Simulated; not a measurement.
All numbers below come from DFT PBE, scalar-relativistic, plane waves, PAW, and for the lanthanide a 4f-in-core norm-conserving potential. All cells share a 660 eV cutoff and Γ-centred k meshes spaced at most about 0.3 Å⁻¹ (about 0.25 or finer for metals, 2π included). No spin polarisation.

Each guess is relaxed in cell and atoms at zero pressure, on a coarse mesh first where it starts far from rest and then on a converged one. The steps can't lower the symmetry of the start, but it can rise. Energies are static (0 K, no zero-point motion).

Two unrelaxed guesses for PrBi3H:

Guess 1.

```
CELL_PARAMETERS angstrom
5.17510 0.00000 0.00000
0.00000 5.17510 0.00000
0.00000 0.00000 5.17510
ATOMIC_POSITIONS crystal
Pr 0.50000 0.50000 0.50000
Bi 0.00000 0.50000 0.50000
Bi 0.50000 0.00000 0.50000
Bi 0.50000 0.50000 0.00000
H 0.00000 0.00000 0.00000
```

Guess 2.

```
CELL_PARAMETERS angstrom
5.11590 0.00000 0.00000
0.00000 5.11590 0.00000
0.00000 0.00000 5.11590
ATOMIC_POSITIONS crystal
Pr 0.50000 0.50000 0.50000
Bi 0.50000 0.00000 0.00000
Bi 0.00000 0.50000 0.00000
Bi 0.00000 0.00000 0.50000
H 0.00000 0.00000 0.00000
```

Problem. Which guess leads to the lower structure, and by how much?

Solution. Guess 2 ends lower, by 1.02 eV/atom. Guess 1: Pm-3m at 27.7 Å³/atom → Pm-3m (antiperovskite type) at 45.6 Å³/atom; Guess 2: Pm-3m at 26.8 Å³/atom → Pm-3m (antiperovskite type) at 25.6 Å³/atom. The shortest distance is 3.05 Å (Pr–Bi) in the end of guess 1 and 2.52 Å (Bi–H) in the end of guess 2. End of guess 1. Conventional cell: a = 6.108 Å. Around Pr lie 6 Bi at 3.05 Å; Bi has 2 Pr at 3.05 Å, 4 H at 4.32 Å and 8 Bi at 4.32 Å; around H lie 12 Bi at 4.32 Å (long against covalent radii, as for large ions). End of guess 2. Conventional cell: a = 5.042 Å. Pr is surrounded by 12 Bi at 3.57 Å; Bi is surrounded by 2 H at 2.52 Å, 4 Pr at 3.57 Å and 8 Bi at 3.57 Å; H is surrounded by 6 Bi at 2.52 Å.

Ends held by symmetry can be saddle points. These runs have no spin–orbit coupling, which can matter for Bi. H stands nearly free of neighbours here, and without spin polarisation the energy of such atoms comes out too high. With hydrogen, zero-point motion can shift such differences by 10 meV/atom or more.

The lanthanide is trivalent by construction, without f bands, f moments or other valences.
